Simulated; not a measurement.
MgO with Sb replacing O — gradients around a point defect

Defect: Sb replacing O, cell charge -1, 54 atoms; a supercell of MgO (rock salt type, Fm-3m) built from a refined structure from the COD, with the ions relaxed around the defect (PBE).

Space group Fm-3m (No. 225); a = 12.6510 Å.

| site | Wyckoff | site symmetry | x | y | z |
| --- | --- | --- | --- | --- | --- |
| Mg1 | 32f | .3m | 0.3343 | 0.8343 | 0.8343 |
| Mg2 | 24e | 4m.m | 0.5000 | 0.0000 | 0.8133 |
| Mg6 | 48h | m.m2 | 0.8323 | 0.1677 | 0.0000 |
| Mg27 | 4a | m-3m | 0.0000 | 0.5000 | 0.5000 |
| Sb | 4b | m-3m | 0.5000 | 0.0000 | 0.0000 |
| O29 | 48i | m.m2 | 0.6728 | 0.1728 | 0.0000 |
| O32 | 32f | .3m | 0.8339 | 0.1661 | 0.1661 |
| O42 | 24e | 4m.m | 0.0000 | 0.5000 | 0.3386 |

One atom of each set is listed; the run and its k-mesh use a cell of 54 atoms with edges of 8.95, 8.95, 8.95 Å.

All values are calculated (DFT, r2SCAN, plane waves and PAW, scalar-relativistic, 500 eV cutoff, Γ-centred 3×3×3 k-points, Fermi–Dirac smearing 0.01 eV, cell charge -1), not measured.

Conventions: |V_zz| ≥ |V_yy| ≥ |V_xx|, η = (V_xx − V_yy)/V_zz, C_Q = eQV_zz/h.

Moments used: Q(121Sb) = -543.0 mb; Q(25Mg) = 199.4 mb; Q(17O) = -25.58 mb.

Q: What gradients do the nuclei at and around the defect feel?

A: The run is not spin-polarised.

```csv
site,atoms alike,distance (Å),V_zz (10²¹ V/m²),η,C_Q (MHz)
Sb,1,0.00,0.00,–,0
Mg2,6,2.36,-3.97,0.00,-19.1
O29,12,3.09,-3.94,0.40,2.43
Mg1,8,3.63,0.30,0.00,1.43
O42,6,4.28,-0.88,0.00,0.546
Mg6,12,4.71,-0.57,0.11,-2.73
O32,8,5.16,0.55,0.00,-0.342
Mg27,1,6.33,0.00,–,0
```

In the pure host every site is cubic and has no gradient, so all of these come from the defect and its images.

The impurity has 6 Mg at 2.36 Å.

The defect repeats with the cell of 54 atoms, so it feels its images. Mg6, O32 and Mg27 lie about as near to a second image as to the first, so V_zz and η there (zeros too) aren't those beside a lone defect. The relaxation keeps the site symmetry m-3m of the start, so the impurity can't leave its site; a start off the site could end lower. A uniform background compensates the cell's charge. Without spin–orbit coupling (the program notes it for Sb) the gradients can shift by some per cent, and by up to a factor of two, as the program warns. The cell keeps the host's lattice, and with the defect in it the r2SCAN pressure is 10 GPa (in a charged cell this depends on the convention for the mean potential).

Run time: the run behind this (54 atoms in its input) took 2.3 min on one thread of Arm Neoverse V2. Launch command: `dft run input.yaml --threads 1 --pin off --max-ram 3072MiB --backend cpu --events-out ev --progress --plain --runs-dir out`. The machine was shared with other jobs. The program was a development build.
